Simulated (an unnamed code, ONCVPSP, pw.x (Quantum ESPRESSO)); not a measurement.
tungsten: does the ONCV potential hold in the solid?

- Element: tungsten
- Generator: ONCVPSP 4.0.1.1 (patched build)
- Type: optimised norm-conserving Vanderbilt (ONCV)
- Functional: PBEsol
- Relativity: scalar-relativistic
- Frozen core: [Kr] 4d10 4f14
- Valence charge: 14
- Reference configuration: 5s2 5p6 5d4.5 6s1.5
- Partial waves: 5s+6s: rc 1.90 bohr, ncon 4, nbas 7, qcut 5.9 1/bohr, 2 projectors; 5p: rc 1.82 bohr, ncon 4, nbas 7, qcut 8.8 1/bohr, 2 projectors, debl 0.6 Ha; 5d: rc 2.05 bohr, ncon 5, nbas 10, qcut 7.5 1/bohr, 2 projectors, debl 1.9 Ha
- Local potential: polynomial inside 1.10 bohr (lpopt 4, dvloc0 2 Ha)
- Core correction: Teter function fitted to the true core (icmod 2), fcfact 0.65

In the p channel the program set the typed energies aside and used -1.554, 0.250 Ha.

Atomic tests: cutoffs needed: 20 Ha and 26 Ha (the cutoffs (Ha) at which the residual kinetic energy of the hardest occupied pseudo-wave falls to 1 and 0.1 mHa per electron); ghost test: no bound ghost flagged; GHOST(+) flagged for s at 163.6 eV; largest excitation error: -8.5 meV (all-electron minus pseudo) for 5s2 5p6 5d4 6s0, out of 4 test configurations.

Crystal test: fcc W in pw.x 7.5, no spin, 14³ k-points, Fermi–Dirac smearing 0.01 Ry, cutoffs 60/240 Ry. The lattice is a test structure that the element need not adopt, and mesh and smearing are coarse.

pw.x input:

```
&control
  calculation='scf', prefix='x', pseudo_dir='./', outdir='./tmp', tstress=.true., disk_io='none'
/
&system
  ibrav=0, nat=1, ntyp=1, ecutwfc=60, ecutrho=240, nbnd=15,
  occupations='smearing', smearing='fd', degauss=0.01
/
&electrons
  conv_thr=1e-09, mixing_beta=0.4, electron_maxstep=70
/
ATOMIC_SPECIES
W 1.0 W.UPF
CELL_PARAMETERS angstrom
  0.00000000 1.99979164 1.99979164
  1.99979164 0.00000000 1.99979164
  1.99979164 1.99979164 0.00000000
ATOMIC_POSITIONS crystal
W 0.0000 0.0000 0.0000
K_POINTS automatic
14 14 14 0 0 0
```

```bash
pw.x < W.scf.in > W.scf.out
```

How does the run end?

It converges; the pressure is -3.32 GPa against 0.14 GPa from all-electron LAPW.  The log shows:

```
     number of electrons       =        14.00
     number of Kohn-Sham states=           15
     kinetic-energy cutoff     =      60.0000  Ry
     charge density cutoff     =     240.0000  Ry
     scf convergence threshold =      1.0E-09
     Exchange-correlation= PBESOL
     number of k points=   104  Fermi-Dirac smearing, width (Ry)=  0.0100
     iteration #  1     ecut=    60.00 Ry     beta= 0.40
     total energy              =    -163.77988851 Ry
     estimated scf accuracy    <       0.06975997 Ry
     iteration #  2     ecut=    60.00 Ry     beta= 0.40
     total energy              =    -163.78063586 Ry
     estimated scf accuracy    <       0.00976788 Ry
     iteration #  3     ecut=    60.00 Ry     beta= 0.40
     total energy              =    -163.78180054 Ry
     estimated scf accuracy    <       0.00047824 Ry
     iteration #  4     ecut=    60.00 Ry     beta= 0.40
     total energy              =    -163.78183381 Ry
     estimated scf accuracy    <       0.00000722 Ry
     iteration #  5     ecut=    60.00 Ry     beta= 0.40
     total energy              =    -163.78183625 Ry
     estimated scf accuracy    <       0.00000053 Ry
     iteration #  6     ecut=    60.00 Ry     beta= 0.40
     total energy              =    -163.78183631 Ry
     estimated scf accuracy    <          2.6E-09 Ry
     iteration #  7     ecut=    60.00 Ry     beta= 0.40
     the Fermi energy is    21.5117 ev
!    total energy              =    -163.78183631 Ry
     estimated scf accuracy    <          3.6E-10 Ry
     smearing contrib. (-TS)   =      -0.00512934 Ry
     The total energy is F=E-TS. E is the sum of the following terms:
     one-electron contribution =     -16.55227550 Ry
     hartree contribution      =      16.79542447 Ry
     xc contribution           =     -45.12344759 Ry
     ewald contribution        =    -118.89640836 Ry
     convergence has been achieved in   7 iterations
          total   stress  (Ry/bohr**3)                   (kbar)     P=      -33.22
     Message from routine punch:
     Nothing written, as per user request (disk_io='none')
```

Run time: one of the runs behind this, made with ONCVPSP, took 6.1 s (wall time) on one thread of Arm Neoverse V1. Launch command: `oncvpsp.x < W.dat > W.out`. The machine was shared with other jobs, which can slow a run.
